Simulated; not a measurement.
Level of theory: DFT PBE, scalar-relativistic, plane waves, PAW. All cells share a 420 eV cutoff and Γ-centred k meshes spaced at most about 0.3 Å⁻¹ (about 0.25 or finer for metals, 2π included). No spin polarisation.

All energies are static (0 K, no zero-point motion).

Two forms of Cd₃InO were relaxed alike.

A.

Space group Pmmm (No. 47). a = 3.229 Å, b = 5.809 Å, c = 5.937 Å, α = 90.00°, β = 90.00°, γ = 90.00°
```json
{"atom": "Cd", "site": "2q", "symmetry": "mm2", "x": "0.0000", "y": "0.0000", "z": "0.2690"}
{"atom": "Cd", "site": "1e", "symmetry": "mmm", "x": "0.0000", "y": "0.5000", "z": "0.0000"}
{"atom": "In", "site": "1g", "symmetry": "mmm", "x": "0.0000", "y": "0.5000", "z": "0.5000"}
{"atom": "O", "site": "1b", "symmetry": "mmm", "x": "0.5000", "y": "0.0000", "z": "0.0000"}
```

B.

Space group P4mm (No. 99). a = 4.143 Å, b = 4.143 Å, c = 8.569 Å, α = 90.00°, β = 90.00°, γ = 90.00°
```tsv
atom	site	symmetry	x	y	z
Cd	1a	4mm	0.0000	0.0000	0.7577
Cd	2c	2mm.	0.5000	0.0000	0.3608
In	1a	4mm	0.0000	0.0000	0.0919
O	1a	4mm	0.0000	0.0000	0.5079
```

Problem. Which form is favoured at zero pressure, and by what margin per atom?

Solution. A is lower, by 153 meV/atom. A has space group Pmmm (No. 47), 22.3 Å³/atom and no gap on its mesh; B has space group P4mm (No. 99), 29.4 Å³/atom and no gap. Counting Cd or In atoms around O (for each partner element, those within 1.25 times its shortest distance or 1.15 times the sum of covalent radii, where it is the nearest in units of that sum or under 1.3; a plus sign parts groups by distance over the sum of covalent radii), A has O 4 and B has O 1+4. The denser one is the lower, and pressure would at first widen the difference. In A, around Cd on a site of symmetry mm2 lie 2 O at 2.27 Å, 1 Cd at 2.74 Å, 5 Cd at 3.19–3.31 Å and 2 In at 3.21 Å; In is surrounded by 2 Cd at 2.97 Å, 4 Cd at 3.21 Å and 2 In at 3.23 Å; O has 4 Cd at 2.27 Å, 2 O at 3.23 Å and 4 Cd at 3.32 Å; 1 more site not described. In B, around Cd on a site of symmetry 4mm lie 1 O at 2.14 Å and 1 In at 2.86 Å; around In lie 1 Cd at 2.86 Å, 4 Cd at 3.10 Å and 1 O at 3.56 Å; O is surrounded by 1 Cd at 2.14 Å, 4 Cd at 2.42 Å and 1 In at 3.56 Å; 1 more site not described. Both come from invented guesses.

Cells relaxed within their symmetry can be saddle points.
